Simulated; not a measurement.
Theory: DFT PBE, scalar-relativistic, plane waves, PAW. Settings: cutoff 420 eV, Γ-centred meshes spaced at most about 0.3 Å⁻¹, and about 0.25 Å⁻¹ or finer for metals (2π included), Gaussian smearing. Spin is collinear in cells that carry moments; the others ran without spin or lost their moments.

Each guess is relaxed in cell and atoms at zero pressure, on a coarse mesh first where it starts far from rest and then on a converged one. The steps can't lower the symmetry of the start, but it can rise. Energies are static (0 K, no zero-point motion).

Two unrelaxed guesses for TiTe₃Se:

A. (collinear spin from parallel moments)

```
CELL_PARAMETERS angstrom
3.65813 2.11202 3.42699
-3.65813 2.11202 3.42699
0.00000 -4.22404 3.42699
ATOMIC_POSITIONS crystal
Ti 0.00000 0.00000 0.00000
Te 0.00000 0.00000 0.50000
Te 0.50000 0.00000 0.00000
Te 0.00000 0.50000 0.00000
Se 0.50000 0.50000 0.50000
```

B. (collinear spin from parallel moments)

```
CELL_PARAMETERS angstrom
4.85990 0.00000 0.00000
0.00000 4.85990 0.00000
0.00000 0.00000 7.53974
ATOMIC_POSITIONS crystal
Ti 0.50000 0.50000 0.68453
Te 0.50000 0.00000 0.35412
Te 0.00000 0.50000 0.35412
Te 0.50000 0.50000 0.97988
Se 0.50000 0.50000 0.25599
```

Question: Where do they end, and which end is lower?

Answer: B ends lower, by 78 meV/atom. A: R-3m at 31.8 Å³/atom → R-3m at 29.2 Å³/atom; B: P4mm at 35.6 Å³/atom → P4mm at 44.0 Å³/atom. Counting Te or Ti atoms around Se (for each partner element, those within 1.25 times its shortest distance or 1.15 times the sum of covalent radii, where it is the nearest in units of that sum or under 1.3; a plus sign parts groups by distance over the sum of covalent radii; the shortest distance is added where it exceeds 1.18 times the sum of covalent radii), the end of A has Se 6 from 3.3 Å and the end of B has Se 1+1. End of A. Conventional cell: a = 6.628 Å, c = 11.530 Å. Around Ti lie 6 Te at 2.71 Å; Te is surrounded by 2 Ti at 2.71 Å, 4 Te at 3.31 Å and 2 Se at 3.31 Å; around Se lie 6 Te at 3.31 Å. End of B. Conventional cell: a = 4.821 Å, c = 9.455 Å. Around Ti lie 1 Se at 2.29 Å and 4 Te at 2.73 Å; Te on a site of symmetry 2mm is surrounded by 2 Ti at 2.73 Å; Se is surrounded by 1 Ti at 2.29 Å and 1 Te at 2.45 Å; 1 more site not described.

Ends held by symmetry can be saddle points. Weakly bound directions are ill-defined at this level, which has no dispersion term (P4mm), and this can change margins and order among such cells. Spin–orbit coupling, which can matter for Te, is left out. Another magnetic order may lie lower.
